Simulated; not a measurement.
input.yaml

```yaml
crystal:
  lattice:
    - [3.2167414118, 0.0, 0.0]
    - [-1.6083707059, 2.78577978, 0.0]
    - [0.0, 0.0, 5.2221488858]
  atoms:
    - { symbol: Mg, position: [0.3333333333, 0.6666666667, 0.25] }
    - { symbol: Mg, position: [0.6666666667, 0.3333333333, 0.75] }
hamiltonian:
  xc: pbesol
  pseudopotentials:
    kind: paw
    paw:
      Mg: "pseudopotentials/Mg.paw"
basis:
  ecutwfc: 420
  fft_grid_basis: typed
kpoints:
  mp_grid: { grid: [19, 19, 10], shift: [0, 0, 0] }
magnetization:
  spin_polarized: false
scf:
  occupations: { method: fermi_dirac, width: 0.1 }
output:
  stress: true
```

Terminal output

```
Warning: the record states the generating functional pbe (its physics header spells it `PBE`), which answers neither for hamiltonian.xc's functional nor for the pbesol family's — results may be inconsistent (PPs are generated against a specific XC)
Engine: dft, x86_64-unknown-linux-gnu
Pseudopotentials: kind: paw
Pseudopotential: Mg, paw, valence charge 10, recommended cutoff 420 eV (normal) 
Functional definition: PBEsol
  exchange = pbesol_x
  correlation = pbesol_c
Crystal: 2 atoms, lattice volume = 46.796 Å³
Basis set: ecut = 420 eV, 941 PW (Γ)
Bands: 14, of which v1, the nominal top of the filled ones, is band 10 counted from 1 (9 counted from 0)
Symmetry: 24 space group operations
Space group: P63/mmc (ITA 194), of the structure as read, at distance tolerance 3.6e-5 Å
k-points: 240 of 3610
Non-local potential: Mg, projectors of the file, l = 0: 3, l = 1: 2, l = 2: 1
PAW form: soft (Blöchl's): semilocal exchange-correlation on the pseudo side does not see the compensation charge
PAW frozen core: Mg, regenerated for the run's functional, and the local potential with it (the file was generated under x = pbe(κ = 0.804, μ = 0.2195149727645171), c = pbe(β = 0.06672455060314922))
PAW one-centre angular grid: Mg, 110 points (default); XC on 64 Gauss nodes
Initial density: superposition of atomic densities (neutral atoms: chi_scale 0, normalization atom), corrected by the library's trained network
Initial wavefunctions: pseudopotential atomic-orbital guess
Functional: x = pbesol(κ = 0.804, μ = 0.12345679012345678), c = pbesol(β = 0.046)
SCF iter   1: F=—  HF=-3824.108048 eV  |F-HF|=—  |Δ(HF+E_count)|=         —  Δρ=1.88e-3  dr2=7.88e-4  ethr=1.77e-3  ⟨swp⟩=5.0  Hψ=16791  notcnv=0
SCF iter   2: F=—  HF=-3824.106840 eV  |F-HF|=—  |Δ(HF+E_count)|=   1.21e-3  Δρ=8.72e-4  dr2=2.21e-4  ethr=3.94e-6  ⟨swp⟩=2.2  Hψ=7597  notcnv=0
SCF iter   3: F=—  HF=-3824.106757 eV  |F-HF|=—  |Δ(HF+E_count)|=   8.32e-5  Δρ=1.38e-4  dr2=7.49e-6  ethr=1.10e-6  ⟨swp⟩=2.0  Hψ=5653  notcnv=0
SCF iter   4: F=—  HF=-3824.106756 eV  |F-HF|=—  |Δ(HF+E_count)|=   2.92e-7  Δρ=6.24e-5  dr2=6.95e-7  ethr=3.74e-8  ⟨swp⟩=2.0  Hψ=5572  notcnv=0
iter 5 did not close the SCF: its close was put off for the readings that it lacked (scf_convergence_deferred on its scf_iter line)
SCF iter   5: F=-3824.106755 eV  HF=-3824.106755 eV  |F-HF|=1.11e-7  |Δ(HF+E_count)|=   7.73e-7  Δρ=1.88e-5  dr2=6.34e-8  ethr=3.47e-9  ⟨swp⟩=2.0  Hψ=5541  notcnv=0
SCF iter   6: F=-3824.106755 eV  HF=-3824.106755 eV  |F-HF|=4.55e-10  |Δ(HF+E_count)|=   7.20e-8  Δρ=1.15e-6  dr2=2.69e-10  ethr=3.17e-10  ⟨swp⟩=2.4  Hψ=12515  notcnv=0
SCF 1 converged in 6 iterations: F = -3824.106755 eV  dr2 = 2.69e-10
SCF converged after 6 iterations
Free energy (F): -3824.106755 eV
Harris-Foulkes:  -3824.106755 eV  (|F-HF|=4.55e-10)
Internal energy: -3824.077139 eV  (E = F + TS)
E sigma→0 (E₀):  -3824.091947 eV
Entropy (-TS):   -0.029616 eV (-14.808 meV/atom)
Fermi energy:    5.455919 eV
--- Per-component energies (eV) ---
  E_band       = -715.899417
  E_kinetic    = 149.447799
  E_local      = -3255.861387  (includes V_loc(G=0)·N_el)
  E_nonlocal   = 192.740344
  E_hartree    = 1162.279618
  E_xc         = -56.033637
  E_vxc        = -72.639132  (∫ρ·V_xc dr)
  E_paw        = -562.725792  (= ΣΔE_a)
  E_vpaw       = -54.147155  (= ΣTr[D̂ρ^β])
  E_aug_tail   = -0.000006  (compensation charges beyond the density's cutoff)
  E_ewald      = -1454.041802
  E_core_change = 0.117725  (= ΣΔE_core)
  E_smearing   = -0.029616  (= −TS)
  E_closure    = 0.000000  (closes the sum)
  Σ components = -3824.106755   (vs F -3824.106755, Δ=0.00e0)
--- Stress (GPa, compression-positive) ---
       -1.297374       0.000000       0.000000
        0.000000      -1.297374       0.000000
        0.000000       0.000000      -1.260037
  P = ⅓ Tr σ = -1.2849 GPa (-12.849 kbar)
```

Timing: a run of the PBEsol equation of state behind this (2 atoms in its input) needed 1.1 s on 4 threads (processor not recorded). The program was a development build.
